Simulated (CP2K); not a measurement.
Runs of CP2K 2026.2 on TiSe. It takes space group Pm-3m (No. 221, cubic). Conventional cell: a = 3.403 Å, b = 3.403 Å, c = 3.403 Å, α = 90.00°, β = 90.00°, γ = 90.00°. Around Ti (site symmetry m-3m) lie 8 Se at 2.95 Å. Se (site symmetry m-3m) has 8 Ti at 2.95 Å as nearest neighbours. The cell comes from a database or a generator and needn't be the stable form of this composition.

```tsv
task	level	cutoff of the non-local correlation (Ry)	points a segment of the path (NPOINTS)	bands added on the path	gap on the mesh (eV)	pressure (GPa)
single point	optB88-vdW	300	-	-	none	-12.8
band structure	HLE17	-	8	2	none	(b)
band structure	LDA	-	8	2	none	-19.1
band structure	PBEsol	-	8	2	none	(a)
single point	BEEF-vdW	300	-	-	none	-12.4
single point	HLE16	-	-	-	none	-25.2
```

Alike in all rows: potentials or basis POTENTIAL_UZH Ti GTH-PBE-q12, Se GTH-PBE-q6; TZVP-MOLOPT-PBE-GTH basis; no spin polarisation; cell as given; k mesh 8 × 8 × 8; smearing fermi-dirac 0.05 eV.

**Question.** Fill in the values left out.

**Answer.** (a) -17.2; (b) -17.7.

Caveats: the potentials were made for another functional, which shifts forces and pressure; the basis of atomic orbitals isn't converged, which shifts pressures, moduli and gaps; the potentials were made for a functional far from this one (some runs).

A k mesh can miss the band edges, and the runs leave out spin-orbit coupling on Se.

A gap of «none» marks a metal or a gap under the smearing width.

Runs at the PBE level aren't shown here.

Wall-clock times with 2 atoms in the input: LDA band structure, 33 s; PBEsol band structure, 36 s; optB88-vdW single point, 37 s; BEEF-vdW single point, 37 s; HLE16 single point, 37 s; HLE17 band structure, 80 s. They ran on one thread of Arm Neoverse V2. Launch command of the longest: `OMP_NUM_THREADS=1 cp2k.psmp -i tise_bands.inp -o tise_bands.out`. The times give a sense of scale, and aren't a controlled comparison. The hosts were shared with other jobs, which can slow a run.
